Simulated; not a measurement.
An input:

```yaml
crystal:
  lattice:
    - [3.3332141649, 0.0, 0.0]
    - [0.0, 3.3332141649, 0.0]
    - [0.0, 0.0, 3.3332141649]
  atoms:
    - { symbol: Lu, position: [0.0, 0.0, 0.0] }
hamiltonian:
  xc: blyp
  pseudopotentials:
    kind: paw
    paw:
      Lu: "pseudopotentials/Lu.paw"
basis:
  ecutwfc: 420
  fft_grid_basis: typed
kpoints:
  mp_grid: { grid: [11, 11, 11], shift: [0, 0, 0] }
magnetization:
  spin_polarized: false
scf:
  occupations: { method: fermi_dirac, width: 0.1 }
  lower_state_search: "off"
output:
  stress: true
```

and its output:

```
Engine: dft, x86_64-unknown-linux-gnu
Pseudopotentials: kind: paw
Pseudopotential: Lu, paw, valence charge 25, recommended cutoff 420 eV (normal) 
Functional definition: BLYP
  parameter beta = 0.0042
  parameter a = 0.04918
  parameter b = 0.132
  parameter c = 0.2533
  parameter d = 0.349
  exchange = b88_x(beta = beta)
  correlation = lyp_c(a = a, b = b, c = c, d = d)
Crystal: 1 atoms, lattice volume = 37.033 Å³
Basis set: ecut = 420 eV, 739 PW (Γ), exchange–correlation on 48×48×48 points (8 copies of the dense FFT grid, shifted against one another)
Bands: 17, of which v1, the nominal top of the filled ones, is band 13 counted from 1 (12 counted from 0)
Symmetry: 48 space group operations
Space group: Pm-3m (ITA 221), of the structure as read, at distance tolerance 3.3e-5 Å
k-points: 56 of 1331
Non-local potential: Lu, projectors of the file, l = 0: 3, l = 1: 2, l = 2: 2, l = 3: 3
PAW form: soft (Blöchl's): semilocal exchange-correlation on the pseudo side does not see the compensation charge
PAW frozen core: Lu, regenerated for the run's functional, and the local potential with it (the file was generated under x = pbe(κ = 0.804, μ = 0.2195149727645171), c = pbe(β = 0.06672455060314922))
PAW one-centre angular grid: Lu, 590 points (default); XC on 64 Gauss nodes
Initial density: superposition of atomic densities (neutral atoms: chi_scale 0, normalization atom), corrected by the library's trained network
Initial wavefunctions: pseudopotential atomic-orbital guess
Functional: x = b88, c = lyp
SCF iter   1: F=—  HF=-14755.180135 eV  |F-HF|=—  |Δ(HF+E_count)|=         —  Δρ=7.40e-3  dr2=3.35e-2  ethr=1.77e-3  ⟨swp⟩=5.5  Hψ=5192  notcnv=0
SCF iter   2: F=—  HF=-14755.172650 eV  |F-HF|=—  |Δ(HF+E_count)|=   7.48e-3  Δρ=5.28e-3  dr2=1.88e-2  ethr=1.34e-4  ⟨swp⟩=1.9  Hψ=2066  notcnv=0
SCF iter   3: F=—  HF=-14755.171358 eV  |F-HF|=—  |Δ(HF+E_count)|=   1.29e-3  Δρ=2.94e-3  dr2=5.48e-3  ethr=7.53e-5  ⟨swp⟩=3.0  Hψ=2020  notcnv=0
SCF iter   4: F=—  HF=-14755.168721 eV  |F-HF|=—  |Δ(HF+E_count)|=   2.64e-3  Δρ=8.85e-4  dr2=1.16e-4  ethr=2.19e-5  ⟨swp⟩=2.2  Hψ=1957  notcnv=0
SCF iter   5: F=—  HF=-14755.168360 eV  |F-HF|=—  |Δ(HF+E_count)|=   3.61e-4  Δρ=4.57e-4  dr2=4.03e-5  ethr=4.64e-7  ⟨swp⟩=3.1  Hψ=2352  notcnv=0
SCF iter   6: F=—  HF=-14755.168301 eV  |F-HF|=—  |Δ(HF+E_count)|=   5.92e-5  Δρ=1.04e-4  dr2=2.60e-6  ethr=1.61e-7  ⟨swp⟩=3.0  Hψ=2097  notcnv=0
SCF iter   7: F=—  HF=-14755.168300 eV  |F-HF|=—  |Δ(HF+E_count)|=   7.05e-7  Δρ=3.25e-5  dr2=2.78e-7  ethr=1.04e-8  ⟨swp⟩=3.1  Hψ=2314  notcnv=0
SCF iter   8: F=—  HF=-14755.168299 eV  |F-HF|=—  |Δ(HF+E_count)|=   1.22e-6  Δρ=3.77e-6  dr2=1.61e-9  ethr=4.00e-10  ⟨swp⟩=7.1  Hψ=5208  notcnv=0
SCF iter   9: F=-14755.168299 eV  HF=-14755.168299 eV  |F-HF|=7.39e-9  |Δ(HF+E_count)|=   7.91e-8  Δρ=1.29e-6  dr2=1.91e-10  ethr=6.43e-12  ⟨swp⟩=5.9  Hψ=4208  notcnv=0
SCF 1 converged in 9 iterations: F = -14755.168299 eV  dr2 = 1.91e-10
SCF converged after 9 iterations
Free energy (F): -14755.168299 eV
Harris-Foulkes:  -14755.168299 eV  (|F-HF|=7.39e-9)
Internal energy: -14755.098731 eV  (E = F + TS)
E sigma→0 (E₀):  -14755.133515 eV
Entropy (-TS):   -0.069568 eV (-69.568 meV/atom)
Fermi energy:    10.776286 eV
--- Per-component energies (eV) ---
  E_band       = -92.626073
  E_kinetic    = 414.686882
  E_local      = -7411.225815  (includes V_loc(G=0)·N_el)
  E_nonlocal   = 573.964331
  E_hartree    = 3112.881522
  E_xc         = -213.337506
  E_vxc        = -251.556181  (∫ρ·V_xc dr)
  E_paw        = -7401.708947  (= ΣΔE_a)
  E_vpaw       = 355.740458  (= ΣTr[D̂ρ^β])
  E_aug_tail   = 0.000029  (compensation charges beyond the density's cutoff)
  E_ewald      = -3830.394234
  E_core_change = 0.035008  (= ΣΔE_core)
  E_smearing   = -0.069568  (= −TS)
  E_closure    = 0.000000  (closes the sum)
  Σ components = -14755.168299   (vs F -14755.168299, Δ=0.00e0)
--- Stress (GPa, compression-positive) ---
       -1.822496      -0.000000      -0.000000
       -0.000000      -1.822496       0.000000
       -0.000000       0.000000      -1.822496
  P = ⅓ Tr σ = -1.8225 GPa (-18.225 kbar)
```

The BLYP equation of state behind this took 0.85 s of wall time on 2 threads (processor not recorded). The program was a development build.
